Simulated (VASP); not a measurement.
# Sr: convergence, relaxation of the cell

Sr, P-1 (no. 2), 1 atom in the cell. PBE, relaxation of the cell; PAW potentials Sr_sv (PBE set). VASP 6.6.1.

Wanted: cell lengths a, b, c within 0.2 %; volume within 0.4 %.

Cell lengths a, b, c: deviations are given in % of the longest one.

The series start from Relaxations run in a row: 2; Cutoff ENCUT (eV): 300; Force threshold EDIFFG (eV/Å): -0.01; Relaxation method: conjugate gradient, POTIM 0.5; Precision mode: Accurate. Each series keeps the choices made before it, and each single choice may use up half of a tolerance. Times cover all steps of a run.

## Relaxations run in a row

| Relaxations run in a row | Cell lengths a, b, c, largest deviation against the largest value | Volume (Å³/atom) | Time (s) |
|---|---|---|---|
| 1 | 0.15 % | 54.34 | 113 |
| 2 | 0 % | 54.13 | 145 |
| 3 (reference) | 0 % | 54.13 | 150 |

Chosen: 2, the loosest value from which every tighter one stays within half of the tolerance.

## Cutoff ENCUT (eV)

| Cutoff ENCUT (eV) | Cell lengths a, b, c, largest deviation against the largest value | Volume (Å³/atom) | Time (s) |
|---|---|---|---|
| 200 | 1 % | 52.79 | 58 |
| 250 | 0.6 % | 53.5 | 86 |
| 300 | 0.21 % | 54.13 | 145 |
| 350 | 0.017 % | 54.44 | 163 |
| 400 | 0.038 % | 54.4 | 209 |
| 450 (reference) | 0 % | 54.46 | 201 |

Chosen: 350.

## Force threshold EDIFFG (eV/Å)

| Force threshold EDIFFG (eV/Å) | Cell lengths a, b, c, largest deviation against the largest value | Volume (Å³/atom) |
|---|---|---|
| -0.05 | 0.49 % | 54.67 |
| -0.02 | 0.25 % | 54.51 |
| -0.01 | 0.081 % | 54.44 |
| -0.005 | 0.073 % | 54.43 |
| -0.002 (reference) | 0 % | 54.42 |

Chosen: -0.01.

## Relaxation method

| Relaxation method | Cell lengths a, b, c, largest deviation against the largest value | Volume (Å³/atom) | Time (s) |
|---|---|---|---|
| conjugate gradient, POTIM 0.5 | 0 % | 54.44 | 163 |
| conjugate gradient, POTIM 0.2 | 0.032 % | 54.42 | 145 |
| conjugate gradient, POTIM 1.0 | 0.036 % | 54.4 | 141 |
| quasi-Newton, POTIM 0.5 | 0.095 % | 54.42 | 99 |
| quasi-Newton, POTIM 0.5, at least 5 electronic steps | 0.095 % | 54.42 | 112 |
| velocity quench, POTIM 0.1 | 0.081 % | 54.37 | 150 |

Chosen: quasi-Newton, POTIM 0.5, the fastest of those that stay within half of the tolerance.

## Precision mode

| Precision mode | Cell lengths a, b, c, largest deviation against the largest value | Volume (Å³/atom) | Time (s) |
|---|---|---|---|
| Accurate | 0 % | 54.42 | 99 |
| Normal | 0.00047 % | 54.42 | 57 |
| High | 0.00047 % | 54.42 | 96 |

Chosen: Normal.

## All choices together

| Input | Cell lengths a, b, c, largest deviation against the largest value | Volume (Å³/atom) | Time (s) |
|---|---|---|---|
| the program's own cutoff and thresholds (naive) | 0.82 % | 53.18 | 30 |
| chosen settings | 0.14 % | 54.42 | 57 |
| reference settings throughout | 0 % | 54.42 | 265 |

The tolerance is met.

Values of the reference run: Cell lengths a, b, c: 4.254, 4.253, 4.254 Å.

## The input

INCAR.step1:
```
  ALGO = Normal
  EDIFF = 1E-7
  EDIFFG = -0.01
  ENCUT = 350
  IBRION = 1
  ISIF = 3
  ISMEAR = 1
  ISYM = 0
  KPAR = 4
  LASPH = T
  LCHARG = F
  LREAL = F
  LWAVE = F
  NELM = 100
  NSW = 80
  POTIM = 0.5
  PREC = Normal
  SIGMA = 0.1
```

INCAR.step3, as INCAR.step1 but for:
```
- EDIFFG = -0.01
- IBRION = 1
- ISIF = 3
- NSW = 80
- POTIM = 0.5
+ ISIF = 2
+ NSW = 0
```

KPOINTS:
```
k-points
0
Gamma
  8 8 8
```

POSCAR.step1:
```
Sr
1.0
   -0.0128060000      3.1548440000      3.1347140000
    3.1110390000      0.0101610000      3.1117460000
    3.1059210000      3.1267580000      0.0152800000
Sr
1
Direct
    0.0000000000      0.0000000000      0.0000000000
```

POSCAR.step3:
```
Sr
1.0
   -0.0017764800      3.0178016714      3.0064796308
    3.0031069672      0.0012050221      3.0035290437
    3.0025844545      3.0142453710      0.0016972116
Sr
1
Direct
    0.0000000029      0.0000000004      0.9999999966
```

Commands (each step's output is kept before the next begins):
```
cat potpaw_PBE.64/Sr_sv/POTCAR > POTCAR
cp INCAR.step1 INCAR
cp POSCAR.step1 POSCAR
mpirun -np 4 vasp_std > vasp.out
cp CONTCAR POSCAR
mpirun -np 4 vasp_std > vasp.out
# POSCAR: the CONTCAR of the step before
cp INCAR.step3 INCAR
cp POSCAR.step3 POSCAR
mpirun -np 4 vasp_std > vasp.out
```

Limits: the start was distorted on purpose (volume up by 6 %, random strain), so the space group given is the start's and not the crystal's.

The chosen input took VASP 6.6.1 57 s on 4 cores (Intel Xeon Platinum 8259CL @ 2.50GHz (Skylake/Cascade Lake)), a shared host.

## An input that fails: cell relaxed at a low cutoff (with PREC = Low)

It runs to its end, but against the unchanged starting input it is off by 0.86 % in the cell lengths a, b, c, 2.5 % in the volume.

Changes against the starting input:
```
(all steps)
- PREC = Accurate
- ENCUT = 300
+ PREC = Low
+ ENCUT = 200
(POSCAR.step3)
-   -0.0000109636      3.0072313760      3.0000711613
-    2.9997919151      0.0000347742      3.0000600208
-    2.9997986141      3.0071319628     -0.0000063121
+    0.0000216567      2.9833906902      2.9742564237
+    2.9738183150      0.0001594365      2.9741501325
+    2.9738091345      2.9831787270      0.0001345826
-    0.0000000118      0.9999999975      0.0000000141
+    0.9999999981      0.9999999980      0.0000000044
```
